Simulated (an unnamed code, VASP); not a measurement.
# Cross-check of Ni10O (O/Ni(110)) between VASP and the unnamed code, part 3 of 3

Aim: how closely do two programs agree when they are given the same cell, functional and k mesh? Of the first pair: The structure shown is the start of the unnamed-code relaxation below; VASP solves that cell, so the two are compared at the walk's first step.

VASP 6.6.1 and the unnamed code.

So far. Step 5 (unnamed code: relaxation, PBE): This is the run of step 2 again, met here at its other cell.

## Step 6: VASP: single point, PBE, relaxed atoms in a fixed cell, pair 2

Level of this step: PBE, spin-polarised from a ferromagnetic start; plane waves and PAW (Ni, O) (VASP).

The same cell, functional, mesh and smearing now go to VASP, with its own data sets.

Contents of INCAR:

```
SYSTEM = Ni10O
PREC = Accurate
ENCUT = 520
EDIFF = 1E-06
NELM = 200
ISMEAR = -1
SIGMA = 0.1
LREAL = .FALSE.
ALGO = Normal
GGA = PE
NBANDS = 151
ISPIN = 2
MAGMOM = 0.83 0.67 0.76 0.51 0.73 0.83 0.7 0.76 0.75 0.73 0.83 0.7 0.76 0.75 0.73 0.83 0.67 0.76 0.51 0.73 0.12 0.12
LASPH = .TRUE.
LMAXMIX = 4
LORBIT = 11
LWAVE = .FALSE.
LCHARG = .FALSE.
ISIF = 2
LDIPOL = .TRUE.
IDIPOL = 3
DIPOL = 0.5 0.5 0.504
LVHAR = .TRUE.
GGA_COMPAT = .FALSE.
NELMDL = -8
KPAR = 4
```

Contents of POSCAR:

```
Ni10O
1.0
    7.0400000000      0.0000000000      0.0000000000
    0.0000000000      4.9780317396      0.0000000000
    0.0000000000      0.0000000000     23.3614697668
Ni O
20 2
Direct
    0.0000000000      0.0000000000      0.3852497334
    0.2500000000      0.2500000000      0.4385215500
    0.0000000000      0.0000000000      0.4904177850
    0.2500000000      0.2500000000      0.5452183821
    0.0000000000      0.0000000000      0.5982971876
    0.0000000000      0.5000000000      0.3852497334
    0.2500000000      0.7500000000      0.4385215500
    0.0000000000      0.5000000000      0.4904177850
    0.2500000000      0.7500000000      0.5440561416
    0.0000000000      0.5000000000      0.5982971876
    0.5000000000      0.0000000000      0.3852497334
    0.7500000000      0.2500000000      0.4385215500
    0.5000000000      0.0000000000      0.4904177850
    0.7500000000      0.2500000000      0.5440561416
    0.5000000000      0.0000000000      0.5982971876
    0.5000000000      0.5000000000      0.3852497334
    0.7500000000      0.7500000000      0.4385215500
    0.5000000000      0.5000000000      0.4904177850
    0.7500000000      0.7500000000      0.5452183821
    0.5000000000      0.5000000000      0.5982971876
    0.2500000000      0.2500000000      0.6238237794
    0.7500000000      0.7500000000      0.6238237794
```

Contents of KPOINTS:

```
Automatic mesh
0
Gamma
5 6 1
0 0 0
```

PAW data sets: Ni and O (PBE family, release 64).

The run is started by

```sh
> mpirun -np 4 vasp_std
```

Output:

```text
[banner, memory and clock lines left out]
running    4 mpi-ranks, on    1 nodes
[...]
[... a notice as in an earlier step ...]

 LDA part: xc-table for (Slater+PW92), standard interpolation
 POSCAR, INCAR and KPOINTS ok, starting setup
[...]
entering main loop
       N       E                     dE             d eps       ncg     rms          rms(c)
DAV:   1     0.165021067177E+04    0.16502E+04   -0.89717E+04  7256   0.140E+03
DAV:   2     0.780541734092E+02   -0.15722E+04   -0.14739E+04  7248   0.328E+02
DAV:   3    -0.118134921310E+03   -0.19619E+03   -0.17421E+03  9067   0.141E+02
DAV:   4    -0.134777768494E+03   -0.16643E+02   -0.15986E+02  8048   0.400E+01
[...]
DAV:  51    -0.113258240086E+03   -0.19217E-05   -0.19848E-08  4832   0.598E-04    0.103E-03
DAV:  52    -0.113258242032E+03   -0.19464E-05   -0.16062E-08  4752   0.529E-04    0.558E-04
DAV:  53    -0.113258243029E+03   -0.99663E-06   -0.46570E-09  4798   0.288E-04
   1 F= -.11325824E+03 E0= -.11264113E+03  d E =-.123422E+01  mag=    13.9115
```

Hardware: 4 MPI ranks of Intel Xeon 6975P-C (Granite Rapids), shared host.

Parts of OUTCAR (step 6):

```text
  Total      -16.8050598     -7.7421685     -2.6514314      0.0000000      0.0000000      0.0000000
  in kB      -32.8866897    -15.1510496     -5.1887231      0.0000000      0.0000000      0.0000000
  external PRESSURE =     -17.7421541 kB  Pullay stress =       0.0000000 kB

 POSITION                                       TOTAL-FORCE (eV/Angst)
 -----------------------------------------------------------------------------------
      0.00000      0.00000      9.00000        -0.000000      0.000000      0.554593
      1.76000      1.24451     10.24451        -0.000000      0.000000     -0.420506
      0.00000      0.00000     11.45688        -0.000000      0.000000     -0.000940
      1.76000      1.24451     12.73710        -0.000000      0.000000     -0.084010
      0.00000      0.00000     13.97710        -0.000000      0.000000      0.025073
      0.00000      2.48902      9.00000        -0.000000      0.000000      0.554593
      1.76000      3.73352     10.24451        -0.000000      0.000000     -0.671978
      0.00000      2.48902     11.45688        -0.000000      0.000000     -0.000940
      1.76000      3.73352     12.70995        -0.000000     -0.000000     -0.014615
      0.00000      2.48902     13.97710        -0.000000      0.000000      0.025073
      3.52000      0.00000      9.00000        -0.000000      0.000000      0.554593
      5.28000      1.24451     10.24451         0.000000      0.000000     -0.671978
      3.52000      0.00000     11.45688        -0.000000      0.000000     -0.000940
      5.28000      1.24451     12.70995         0.000000     -0.000000     -0.014615
[...]
-----------------------------------------------------------------------------------
    total drift:                                0.000000      0.000000      0.003859

  FREE ENERGIE OF THE ION-ELECTRON SYSTEM (eV)
  ---------------------------------------------------
  free  energy   TOTEN  =      -113.2582430290 eV

  energy  without entropy=     -112.0240199384  energy(sigma->0) =     -112.64113148

 magnetization (x)
# of ion       s       p       d       tot
------------------------------------------
    1        0.004  -0.012   0.802   0.794
    2       -0.005  -0.023   0.653   0.625
    3       -0.005  -0.023   0.741   0.713
    4       -0.007  -0.012   0.506   0.486
    5       -0.009  -0.012   0.723   0.702
    6        0.004  -0.012   0.802   0.794
    7       -0.008  -0.024   0.682   0.651
    8       -0.005  -0.023   0.741   0.713
    9       -0.007  -0.027   0.745   0.711
   10       -0.009  -0.012   0.723   0.702
   11        0.004  -0.012   0.802   0.794
   12       -0.008  -0.024   0.682   0.651
   13       -0.005  -0.023   0.741   0.713
[...]
--------------------------------------------------
tot         -0.091  -0.121  14.241  14.029

[... 2 parts as in an earlier step ...]

[... 1 further part left out ...]
[key lines of the parts left out:]
E-fermi :  -0.7689
```

## Step 7: Differences

What differs besides the data sets and the points named for the pairs above, as far as they apply: the data sets hold 372 valence electrons in the unnamed code (on its default PAW (the set named soft_2) files) and 212 in VASP; site moments are counted in spheres of each program's own size. Total energies have different zeros and are not compared.

The two programs side by side:

```tsv
quantity	unnamed code	VASP	difference
total moment (μB)	14.21	13.91	+0.30
moment on Ni1 (μB)	0.82	0.79	+0.03
moment on Ni6 (μB)	0.82	0.79	+0.03
moment on Ni16 (μB)	0.82	0.79	+0.03
moment on Ni11 (μB)	0.82	0.79	+0.03
moment on Ni8 (μB)	0.76	0.71	+0.05
moment on Ni13 (μB)	0.76	0.71	+0.05
moment on Ni3 (μB)	0.76	0.71	+0.05
moment on Ni18 (μB)	0.76	0.71	+0.05
work function, lower of the two faces (eV)	4.51	4.50	+0.01
work function, higher of the two faces (eV)	4.97	4.99	-0.02
```

Forces on 10 of the 22 atoms, those with the largest forces and the largest differences (eV/Å; atoms numbered as in POSCAR):

```tsv
atom	unnamed code x, y, z	VASP x, y, z
Ni1	0.000, 0.000, 0.564	0.000, 0.000, 0.555
Ni2	0.000, 0.000, -0.429	0.000, 0.000, -0.421
Ni4	0.000, 0.000, -0.010	0.000, 0.000, -0.084
Ni6	0.000, 0.000, 0.564	0.000, 0.000, 0.555
Ni7	0.000, 0.000, -0.691	0.000, 0.000, -0.672
Ni11	0.000, 0.000, 0.564	0.000, 0.000, 0.555
Ni12	0.000, 0.000, -0.691	0.000, 0.000, -0.672
Ni16	0.000, 0.000, 0.564	0.000, 0.000, 0.555
Ni19	0.000, 0.000, -0.010	0.000, 0.000, -0.084
O21	0.000, 0.000, 0.006	0.000, 0.000, 0.034
```

The forces differ by 16 meV/Å r.m.s., which is 8.0 % of the r.m.s. force of 0.195 eV/Å (both taken over all components). Where the cell holds vacuum, a pressure given here is an average over it and none of the material.

## Step 8: What came out

| Item | Value |
| --- | --- |
| r.m.s. force difference (single point, PBE, start cell, pair 1) | 2.8 % of the r.m.s. force |
| r.m.s. force difference (single point, PBE, relaxed atoms in a fixed cell, pair 2) | 16 meV/Å |

What this shows: The r.m.s. force difference is 16 meV/Å (single point, PBE, relaxed atoms in a fixed cell, pair 2), beyond the 12 meV/Å picked in this series as the mark of a large difference. The data sets hold unlike numbers of valence electrons (372 in the unnamed code and 212 in VASP), so part of the differences may come from the potentials. What causes the difference of the single point, PBE, relaxed atoms in a fixed cell, pair 2 pair stays open here. How closely two codes agree says nothing of how well the functional describes the real material.

[Lines on the potential files, build, host, timing and source positions are cut from VASP's logs without a mark.]

[Logs are printed without paths, hosts, clocks, repeated set-up lines and the standing remarks that a program may print on its own settings, such as how far it seeks lower states.]

[Hosts, paths, dates, database ids (printed as entryN), source tags and the programs' standing remarks are cut or masked in the printed files.]

[VASP runs that did not converge can be left out without a line of their own.]
